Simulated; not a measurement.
CaS, CsCl type, relaxed with r2SCAN: space group Pm-3m (No. 221), cubic; a = 3.477 Å in the conventional setting, 21.02 Å³ an atom. Ca has 8 S at 3.01 Å; S has 8 Ca at 3.01 Å. One-shot G0W0@PBE in a plane-wave code on a 6×6×6 mesh (contour deformation, no spin-orbit coupling), from a PBE gap of 1.332 eV over the mesh points (the G0W0 gap is direct on the mesh); the number N of bands summed and the screening cutoff rise together. Note: simulated data, non-magnetic, for a generated structure that need not be the stable one.

```tsv
N	cutoff (eV)	1000/N	G0W0 gap (eV)
103	100	9.709	2.639
238	180	4.202	2.791
```

Task: Lay a straight line in 1000/N through these rows.

Result: The slope is -0.0276 eV per unit of 1000/N and the intercept 2.907 eV.

Task: Predict the gap at N = 455 (260 eV).

Result: 2.907 + (-0.0276) × 2.198 = 2.846 eV; the run gives 2.837 eV, -0.009 eV from the line.

Task: With that run's result added, what limit do the last two rows suggest?

Result: Their slope is (2.837 − 2.791)/(2.198 − 4.202) = -0.0230, which meets 1/N = 0 at 2.89 eV, against 2.907 eV from the first line. The slope flattens, so the first line overshoots; the k mesh isn't extrapolated.

Timing: 3 timed runs behind this (inputs of 2 atoms) took 11 to 20 s of wall time each, on one NVIDIA H100 GPU, with 2 threads of AMD EPYC 7R13 (Zen 3). The hosts were shared with other jobs. The program was a development build.
